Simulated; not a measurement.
**MgS: the cell at several levels of theory**

An exercise on one series of results from a longer session: the logs are not shown, and one member is left open.

The runs shown are made with an electronic-structure code. PAW datasets, plane waves, zero pressure. Simulation only: spin-unpolarised, and no claim that this is the phase found in nature.

## The structure to begin with

In-plane lattice: a = 3.823 Å, b = 3.823 Å, γ = 120.0°; thickness between the outer nuclei 0.40 Å. Around Mg lie 3 S at 2.24 Å; around S lie 3 Mg at 2.24 Å.

As a file:

```xyz
2
Lattice="3.8228 0.0000 0.0000 -1.9114 3.3106 0.0000 0.0000 0.0000 16.0000" Properties=species:S:1:pos:R:3 pbc="T T F"
Mg    0.0000    2.2071    8.0000
S     1.9114    1.1035    8.4000
```
Two periodic directions, a and b.

The first run:

input.yaml

```yaml
crystal:
  lattice:
    - [3.822755869, 0.0, 0.0]
    - [-1.9113779345, 3.310603695, 0.0]
    - [0.0, 0.0, 16.0]
  atoms:
    - { symbol: Mg, position: [0.3333333333, 0.6666666667, 0.5] }
    - { symbol: S, position: [0.6666666667, 0.3333333333, 0.525] }
  periodic: [true, true, false]
kpoints:
  mp_grid: { grid: [12, 12, 1] }
hamiltonian:
  xc: pbe
scf:
  occupations: { method: fermi_dirac, width: 0.02 }
relax:
  f_tol: 0.005
  cell: {}
```

Among the steps run: PBE: cell and atoms; r2SCAN: cell and atoms; PBEsol: cell and atoms; LDA: cell and atoms; HSE06: cell and atoms.

One of the session's tables, all rows but one given; the rest of the session is left out.

| level | a (Å) | area (Å²/atom) |
| --- | --- | --- |
| PBE | 4.099 | 7.274 |
| r2SCAN | 4.077 | 7.197 |
| PBEsol | 4.075 | 7.190 |
| LDA | ? | ? |
| HSE06 | 4.077 | 7.197 |

Q: Estimate the row for LDA from the others.

**Answer.** a (Å): 4.034; area (Å²/atom): 7.048. In the column «a (Å)» it is the lowest.

The first relaxation changed the area by +15.0 % from the start. The area runs from LDA (least) to PBE (most), a spread of 3.2 %, or 1.6 % in length if all axes shared it alike. The meshes differ: PBE 12×12×1, r2SCAN 6×6×1, PBEsol 6×6×1, LDA 6×6×1, HSE06 6×6×1.

To keep in mind: Warnings in the runs' records: band table not solved further, slab cell height set, xc potential rough in thin density, structure snapped to symmetry.

Wall-clock times with 2 atoms in the input: LDA relaxation, 19 s; PBEsol relaxation, 20 s; r2SCAN relaxation, 20 s; PBE relaxation, 21 s; HSE06 relaxation, 40 s. They ran on one NVIDIA H100 GPU, with 2 threads of AMD EPYC 7R13 (Zen 3). This isn't a like-for-like benchmark. The hosts were shared, and the program was a development build.
